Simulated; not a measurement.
The calculation used DFT PBE, scalar-relativistic, plane waves, PAW. Settings: cutoff 420 eV, Γ-centred meshes spaced at most about 0.3 Å⁻¹, and about 0.25 Å⁻¹ or finer for metals (2π included), Gaussian smearing. No spin polarisation.

These are static total energies at zero pressure.

Two relaxed structures of Zr2NbC2:

1.

```
Zr Nb C
1.0
     3.29233    0.00000    0.00000
    -1.64616    2.85124    0.00000
     0.00000    0.00000    7.84993
Zr Nb C
2 1 2
Direct
  0.66667 0.33333 0.68354
  0.33333 0.66667 0.31646
  0.00000 0.00000 0.00000
  0.66667 0.33333 0.16354
  0.33333 0.66667 0.83646
```

2.

```
Zr Nb C
1.0
     3.76861    0.00000    0.00000
     0.00000    3.76861    0.00000
     0.00000    0.00000    4.86875
Zr Nb C
2 1 2
Direct
  0.50000 0.00000 0.50000
  0.00000 0.50000 0.50000
  0.00000 0.00000 0.00000
  0.50000 0.50000 0.85354
  0.50000 0.50000 0.14646
```

Problem. Which would you expect to be lower, and how large is the difference?

Solution. Cell 1 is lower, by 0.99 eV/atom. Cell 1 has space group P-3m1 (No. 164), 14.7 Å³/atom and no gap on its mesh; cell 2 has space group P4/mmm (No. 123), 13.8 Å³/atom and no gap. Counting C atoms around Nb and Zr (those within 1.25 times the shortest such distance or 1.15 times the sum of covalent radii, 1.27 where that leaves under three), cell 1 has Zr 3, Nb 6 and cell 2 has Zr 4, Nb 8. Cell 2 holds C–C pairs (shortest 1.43 Å); in cell 1 the shortest C–C distance is 3.19 Å. The lower one is the more open, so pressure narrows the difference. In cell 1, around Zr lie 3 C at 2.25 Å and 3 Nb at 3.13 Å; Nb is surrounded by 6 C at 2.29 Å and 6 Zr at 3.13 Å; C has 3 Zr at 2.25 Å and 3 Nb at 2.29 Å. In cell 2, Zr is surrounded by 4 C at 2.55 Å, 4 Zr at 2.66 Å and 4 Nb at 3.08 Å; Nb is surrounded by 8 C at 2.76 Å and 8 Zr at 3.08 Å; C has 1 C at 1.43 Å, 4 Zr at 2.55 Å and 4 Nb at 2.76 Å. Both come from invented guesses. Checks on cell 1: no imaginary mode at Γ (other wave vectors untested).

Cells relaxed within their symmetry can be saddle points.
